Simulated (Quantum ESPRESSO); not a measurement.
The system is CuO.

```xyz
4
Lattice="3.1755 0.0000 0.0000 0.0000 3.1755 0.0000 0.0000 0.0000 4.6495" Properties=species:S:1:pos:R:3 pbc="T T T"
Cu    0.0000    0.0000    0.0000
Cu    1.5877    1.5877    0.0000
O     1.5877    0.0000    1.2414
O     0.0000    1.5877    3.4081
```

The cell was built by a generator and needn't be a form met in nature.

```yaml
Program: Quantum ESPRESSO 7.5
Task: single point
Functional: PBE
Potentials_or_basis: SSSP 1.3 efficiency PBE
Cutoff: 748 eV
Density_cutoff: 5987 eV
k_mesh: 8 × 8 × 6
Occupations: fermi-dirac, width 0.05 eV
Spin: no spin polarisation
```

On this cell: pressure 16.8 GPa; largest force 0.884 eV/Å; band gap on the k mesh none (metal or under the smearing width).

The same run follows on a disturbed copy (atoms moved at random, drawn with an rms of 0.05 Å):

```
CELL_PARAMETERS angstrom
3.17550 0.00000 0.00000
0.00000 3.17550 0.00000
0.00000 0.00000 4.64953
ATOMIC_POSITIONS crystal
Cu 0.99804 0.00095 0.99545
Cu 0.49965 0.50733 0.00178
O 0.50550 0.99608 0.26765
O 0.99782 0.50034 0.72497
```

**Question.** What changes?

**Answer.** The energy (extrapolated to zero smearing) moves by +11.0 meV/atom; pressure 15.2 GPa; largest force 1.182 eV/Å; band gap on the k mesh none (metal or under the smearing width).

Forces on the atoms (eV/Å):
```
Cu   0.105  0.196 -0.254
Cu  -0.052 -0.335  0.081
O   -0.062  0.112 -1.009
O    0.008  0.027  1.182
```

Stress tensor (GPa, compression positive):
```
 28.14   0.03  -0.26
  0.03  27.86   0.33
 -0.26   0.33 -10.41
```

Caveats: the run has no spin polarisation; semilocal functionals often make such compounds metallic where correlation or magnetic order opens a gap, which also shifts bond lengths; so large a pressure means that the cell lies far from this level's equilibrium, or that cutoff or potentials fall short (some runs).

Of two timed runs behind this (PBE single point; inputs of 4 atoms), the shorter needed 49 s of wall time and the longer 2.7 min, on one thread of Arm Neoverse V2. Launch command: `OMP_NUM_THREADS=1 pw.x -in pw.in > pw.out`. The hosts were shared with other jobs, which can slow a run.
